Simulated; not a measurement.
Computed with DFT PBE, scalar-relativistic, plane waves, PAW, and for the lanthanide a 4f-in-core norm-conserving potential. Settings: cutoff 690 eV, Γ-centred meshes spaced at most about 0.3 Å⁻¹, and about 0.25 Å⁻¹ or finer for metals (2π included), Gaussian smearing. No spin polarisation.

The zero of energy is the elements' standard structures at the same level; no fitted shifts are applied.

All energies are static (0 K, no zero-point motion). Only the structures computed here compete, so a lower one can exist.

A search for Sm₂B₂Rh gave 4 distinct relaxed structures. Coordination counts B atoms around Rh and Sm (those within 1.25 times the shortest such distance or 1.15 times the sum of covalent radii, 1.27 where that leaves under three; the shortest distance is added where it exceeds 1.18 times the sum of covalent radii). Cells relaxed within their symmetry can be saddle points.

Question: What is the best candidate for Sm₂B₂Rh?

Answer: The one with space group P-3m1 (No. 164), reached from: BaGa2H2 type (P-3m1). It has a = 3.688 Å, c = 7.999 Å, 18.8 Å³/atom, no gap on the mesh. Sm is surrounded by 4 B at 2.70–2.86 Å and 3 Rh at 3.10 Å; B has 3 Rh at 2.21 Å, 3 B at 2.45 Å and 4 Sm at 2.70–2.86 Å; Rh has 6 B at 2.21 Å and 6 Sm at 3.10 Å. Its energy over the elements is −0.30 eV/atom. A negative formation energy is needed for stability but isn't enough: competing phases decide. An observed structure of this formula, if there is one, may be missing.

```yaml
crystal:
  lattice:
    - [3.68826, 0.00000, 0.00000]
    - [-1.84413, 3.19412, 0.00000]
    - [0.00000, 0.00000, 7.99902]
  atoms:
    - { symbol: Sm, position: [0.33333, 0.66667, 0.28218] }
    - { symbol: Sm, position: [0.66667, 0.33333, 0.71782] }
    - { symbol: B, position: [0.33333, 0.66667, 0.92487] }
    - { symbol: B, position: [0.66667, 0.33333, 0.07513] }
    - { symbol: Rh, position: [0.00000, 0.00000, 0.00000] }
```

Question: How much higher is the P6/mmm structure with 21.9 Å³/atom and coordination Sm 6, Rh 2 (reached from: random cell)?

Answer: 0.92 eV/atom. It has no gap on its mesh. It holds B–B pairs (shortest 1.56 Å).

Question: How much higher is the P6/mmm structure with 20.4 Å³/atom and coordination Sm 6 from 3.5 Å, Rh 6 (reached from: random cell)?

Answer: 0.52 eV/atom. It has no gap on its mesh.

Some types were kept out of the candidates beforehand, so the set may lack a known form.

The lanthanide is trivalent by construction, without f bands, f moments or other valences. The reference runs of the other elements, and any phases without the lanthanide, used 420 eV, which shifts energies against them by under 10 meV/atom. The lanthanide's reference is the lowest of its hcp, dhcp and fcc cells.
